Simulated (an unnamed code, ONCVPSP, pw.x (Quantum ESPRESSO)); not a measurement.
**Equation-of-state test of one ONCV potential (niobium)**

Nb, optimised norm-conserving Vanderbilt (ONCV), made with ONCVPSP 4.0.1 (PBE, scalar-relativistic). Core [Ar] 3d10, reference 4s2 4p6 4d4 5s1. Waves: 4s+5s: rc 1.85 bohr, ncon 3, nbas 6, qcut 6.8 1/bohr, 2 projectors; 4p: rc 1.35 bohr, ncon 3, nbas 7, qcut 6.3 1/bohr, 2 projectors, debl 1.2 Ha; 4d: rc 2.30 bohr, ncon 4, nbas 8, qcut 5.7 1/bohr, 2 projectors, debl 0.6 Ha. Local part: polynomial inside 1.10 bohr (lpopt 5, dvloc0 6 Ha). Core correction: Teter function fitted to the true core (icmod 2), fcfact 0.55.

In the p channel the program set the typed energies aside and used -1.269, 0.250 Ha.

Atomic tests: cutoffs needed: 20 Ha and 86 Ha (the cutoffs (Ha) at which the residual kinetic energy of the hardest occupied pseudo-wave falls to 1 and 0.1 mHa per electron); ghost test: no bound ghost flagged; GHOST(+) flagged for s at 185.6 eV; configuration tests: 1 of 4 tests not solved or not reliable.

Crystal test: fcc Nb in pw.x 7.5, no spin, 13³ k-points, Fermi–Dirac smearing 0.01 Ry, cutoffs 50/200 Ry. The reference is all-electron LAPW (unnamed code) with the same functional, mesh and smearing; V0 and B0 come from Birch–Murnaghan fits to the pressures at five volumes. Errors are pseudo minus all-electron; Δ is the rms difference of the E(V) curves that follow from these fits, minima aligned, over ±6 % about the mean V0. Mesh and smearing are coarse, so the numbers serve the comparison and aren't converged zero-temperature values; the lattice is a test structure that the element need not adopt.

All-electron: a0 = 4.221 Å (V0 = 18.81 Å³/atom), B0 = 163.2 GPa.

Task: How far does the potential miss the all-electron equation of state?

Result: mean pressure error (GPa): +0.27; a0 (Å): 4.224; a0 error (%): +0.05; B0 error (%): -0.0; Δ (meV/atom): 1.1. Atomic configuration tests: 1 of 4 tests not solved or not reliable.

```
V (Å³/atom)  P all-electron (GPa)  P pseudo (GPa)
     17.835                  9.53            9.84
     18.305                  4.63            4.92
     18.774                  0.27            0.54
     19.243                 -3.60           -3.36
     19.713                 -7.05           -6.83
```

Task: At the middle volume, how do free energy and pressure move when the wave cutoff is lowered (ecutrho kept at four times it)?

Result:

```csv
cutoff (Ry),shift of F (meV/atom),shift of P (GPa)
22,+1472.0,-16.82
30,+524.1,-13.85
40,+58.2,-4.11
```

The 8 pw.x runs together took about 64 s on one core of a shared server CPU.
